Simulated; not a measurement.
All numbers below come from an electronic-structure code, DFT PBE, scalar-relativistic, plane waves, PAW. Settings: cutoff 420 eV, Γ-centred meshes spaced at most about 0.3 Å⁻¹, and about 0.25 Å⁻¹ or finer for metals (2π included), Gaussian smearing. No spin polarisation.

Temperature and zero-point effects are left out.

**Question.** Order these relaxed structures of ZnCd2Te3 by energy, lowest first, with the energy over the lowest of them.
A.

```cif
data_structure
_symmetry_space_group_name_H-M 'P-3m1'
_symmetry_Int_Tables_number 164
_cell_length_a 4.2394
_cell_length_b 4.2394
_cell_length_c 10.4511
_cell_angle_alpha 90.000
_cell_angle_beta 90.000
_cell_angle_gamma 120.000
_cell_volume 162.66
loop_
_atom_site_label
_atom_site_type_symbol
_atom_site_symmetry_multiplicity
_atom_site_Wyckoff_symbol
_atom_site_fract_x
_atom_site_fract_y
_atom_site_fract_z
_atom_site_occupancy
Zn1 Zn 1 a 0.00000 0.00000 0.00000 1
Cd1 Cd 2 d 0.33333 0.66667 0.67243 1
Te1 Te 1 b 0.00000 0.00000 0.50000 1
Te2 Te 2 d 0.33333 0.66667 0.15245 1
```

B.

```cif
data_structure
_symmetry_space_group_name_H-M 'R-3m:H'
_symmetry_Int_Tables_number 166
_cell_length_a 7.5130
_cell_length_b 7.5130
_cell_length_c 10.6540
_cell_angle_alpha 90.000
_cell_angle_beta 90.000
_cell_angle_gamma 120.000
_cell_volume 520.79
loop_
_atom_site_label
_atom_site_type_symbol
_atom_site_symmetry_multiplicity
_atom_site_Wyckoff_symbol
_atom_site_fract_x
_atom_site_fract_y
_atom_site_fract_z
_atom_site_occupancy
Zn1 Zn 3 b 0.33333 0.66667 0.16667 1
Cd1 Cd 6 c 0.33333 0.66667 0.79521 1
Te1 Te 9 e 0.00000 0.50000 0.00000 1
```

C.

```cif
data_structure
_symmetry_space_group_name_H-M 'I4/mmm'
_symmetry_Int_Tables_number 139
_cell_length_a 4.2627
_cell_length_b 4.2627
_cell_length_c 17.9973
_cell_angle_alpha 90.000
_cell_angle_beta 90.000
_cell_angle_gamma 90.000
_cell_volume 327.02
loop_
_atom_site_label
_atom_site_type_symbol
_atom_site_symmetry_multiplicity
_atom_site_Wyckoff_symbol
_atom_site_fract_x
_atom_site_fract_y
_atom_site_fract_z
_atom_site_occupancy
Zn1 Zn 2 a 0.00000 0.00000 0.00000 1
Cd1 Cd 4 e 0.50000 0.50000 0.16752 1
Te1 Te 4 e 0.50000 0.50000 0.33892 1
Te2 Te 2 b 0.50000 0.50000 0.00000 1
```

D.

```cif
data_structure
_symmetry_space_group_name_H-M 'P6_3mc'
_symmetry_Int_Tables_number 186
_cell_length_a 4.5651
_cell_length_b 4.5651
_cell_length_c 22.6061
_cell_angle_alpha 90.000
_cell_angle_beta 90.000
_cell_angle_gamma 120.000
_cell_volume 407.99
loop_
_atom_site_label
_atom_site_type_symbol
_atom_site_symmetry_multiplicity
_atom_site_Wyckoff_symbol
_atom_site_fract_x
_atom_site_fract_y
_atom_site_fract_z
_atom_site_occupancy
Zn1 Zn 2 b 0.33333 0.66667 0.33464 1
Cd1 Cd 2 b 0.33333 0.66667 0.99969 1
Cd2 Cd 2 b 0.33333 0.66667 0.67234 1
Te1 Te 2 b 0.33333 0.66667 0.12592 1
Te2 Te 2 b 0.33333 0.66667 0.45347 1
Te3 Te 2 b 0.33333 0.66667 0.79894 1
```

**Answer.** D (0 meV/atom), A (206 meV/atom), C (218 meV/atom), B (493 meV/atom). Forms: D P6_3mc; A P-3m1; C I4/mmm; B R-3m. Counting Te atoms around Cd and Zn (those within 1.25 times the shortest such distance or 1.15 times the sum of covalent radii, 1.27 where that leaves under three): D has Zn 4, Cd 4; A has Zn 6, Cd 6; C has Zn 6, Cd 6; B has Zn 6, Cd 3. All come from invented guesses. The lowest form computed isn't among them: it has Zn and Cd ordered on zinc blende sites, space group Cc (No. 9), 33.8 Å³/atom and lies 16 meV/atom below the best shown.

The k mesh leaves some 4 meV/atom of noise in the energy of each metallic cell. Spin–orbit coupling, which can matter for Te, is left out. Cells relaxed within their symmetry can be saddle points. Some types were kept out of the candidates beforehand, so the set may lack a known form.
